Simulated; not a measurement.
**Two states of MoN**

```xyz
4
Lattice="4.4786 2.2393 2.2393 2.2393 4.4786 2.2393 2.2393 2.2393 4.4786" Properties=species:S:1:pos:R:3 pbc="T T T"
Mo    0.0000    0.0000    0.0000
Mo    4.4786    4.4786    4.4786
N     2.2393    2.2393    2.2393
N     6.7179    6.7179    6.7179
```

Method: PBE, with U_eff = 2.16 eV on Mo d (all-electron-ortho-atomic projectors); PAW, plane waves to 420 eV, 7×7×7 Γ-centred mesh, fermi-dirac occupations (width 0.0128 eV), atoms fixed.

State A: Mo1 up, Mo2 down (collinear spin). State B: Mo1 up, Mo2 up (collinear spin).

Task: Which state is lower, and how do they differ?

Result: State A is lower by 132.7 meV an atom at zero smearing.

| state | free energy (meV/atom) | largest moment in a small sphere (μB) | net moment (μB/cell) | gap on mesh (eV) | pressure (GPa) | largest force (eV/Å) |
| --- | --- | --- | --- | --- | --- | --- |
| A | 0.0 | 1.61 | 0.00 | metal | -1.3 | 0.00 |
| B | 132.6 | 0.95 | 2.69 | metal | -17.3 | 0.00 |

Origin: a known structure type with other elements, at an estimated volume, so it need not be a known compound. Caveats: the k mesh is coarse if the cell is a metal; atoms or cell far from equilibrium.

Of two timed runs behind this (inputs of 4 atoms), the shorter took 56 s of wall time and the longer 2.2 min, on one thread (processor not recorded). The program was a development build.
